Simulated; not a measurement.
Method: DFT PBE, scalar-relativistic, plane waves, PAW. Settings: cutoff 420 eV, Γ-centred meshes spaced at most about 0.3 Å⁻¹, and about 0.25 Å⁻¹ or finer for metals (2π included), Gaussian smearing. No spin polarisation.

These are static total energies at zero pressure.

Compare these two cells of As₃Se₂, each relaxed at this level.

A.

```yaml
crystal:
  lattice:
    - [3.66492, 0.00000, 0.00000]
    - [-1.83246, 3.17391, 0.00000]
    - [0.00000, 0.00000, 10.58618]
  atoms:
    - { symbol: As, position: [0.00000, 0.00000, 0.50000] }
    - { symbol: As, position: [0.66667, 0.33333, 0.93538] }
    - { symbol: As, position: [0.33333, 0.66667, 0.06462] }
    - { symbol: Se, position: [0.66667, 0.33333, 0.35010] }
    - { symbol: Se, position: [0.33333, 0.66667, 0.64990] }
```

B.

```yaml
crystal:
  lattice:
    - [1.86317, 1.07570, 9.55068]
    - [-1.86317, 1.07570, 9.55068]
    - [0.00000, -2.15140, 9.55068]
  atoms:
    - { symbol: As, position: [0.60891, 0.60891, 0.60891] }
    - { symbol: As, position: [0.39109, 0.39109, 0.39109] }
    - { symbol: As, position: [0.00000, 0.00000, 0.00000] }
    - { symbol: Se, position: [0.22090, 0.22090, 0.22090] }
    - { symbol: Se, position: [0.77910, 0.77910, 0.77910] }
```

**Question.** Which is lower in energy, and by how much?

**Answer.** A is lower, by 82 meV/atom. A has space group P-3m1 (No. 164), 24.6 Å³/atom and no gap on its mesh; B has space group R-3m (No. 166), 23.0 Å³/atom and no gap. Counting Se atoms around As (those within 1.25 times the shortest such distance or 1.15 times the sum of covalent radii; a plus sign parts nearer from farther groups; the shortest distance is added where it is long for a bond; a slash parts the counts of unlike sites), A has As 3+1 from 3.7 Å/6 and B has As 3/6 from 3.9 Å. A holds As–As nets (shortest 2.52 Å); in B the shortest As–As distance is 2.71 Å, near bonding range too. In A, As on a site of symmetry -3m is surrounded by 6 Se at 2.64 Å; As on a site of symmetry 3m is surrounded by 3 As at 2.52 Å; Se is surrounded by 3 As at 2.64 Å. In B, around As on a site of symmetry 3m lie 3 Se at 2.66 Å and 3 As at 2.71 Å; around As on a site of symmetry -3m lie 6 As at 2.71 Å; Se has 3 As at 2.66 Å. Both come from invented guesses. The lowest form computed isn't among them: it has space group C2/m (No. 12), 37.0 Å³/atom and lies 41 meV/atom below the best shown.

No dispersion correction is applied, so the spacing and binding between layers, chains or molecules are poorly described (P-3m1, R-3m), and this can change margins and order among such cells. In P-3m1, R-3m an odd number of electrons in the primitive cell allows no gap without spin; a larger cell or a magnetic state could open one. Cells relaxed within their symmetry can be saddle points. Some candidate types were left out of the draw beforehand, so a known form may be missing.

A lies 82 meV/atom below B, probably because it separates the two kinds of bonding more cleanly. Its arsenic nets have three As–As contacts of 2.52 Å, close to those in grey arsenic, where three p bonds and a lone pair satisfy each atom. In B the central arsenic instead shares its p electrons among six arsenic neighbours at 2.71 Å, which points to weaker, multicentre bonding. B's denser packing does not compensate for this.

A is still a compromise. Its other arsenic sits among six Se at 2.64 Å, long for an As–Se single bond, and with neutral nets and Se²⁻ it would formally be As(IV), with one unpaired s electron. Such a state usually favours disproportionation or distortion, so it is unsurprising that a lower-symmetry cell lies 41 meV/atom lower still. The ranking does not show that As₃Se₂ would resist separation into arsenic and a selenium-richer arsenic selenide.
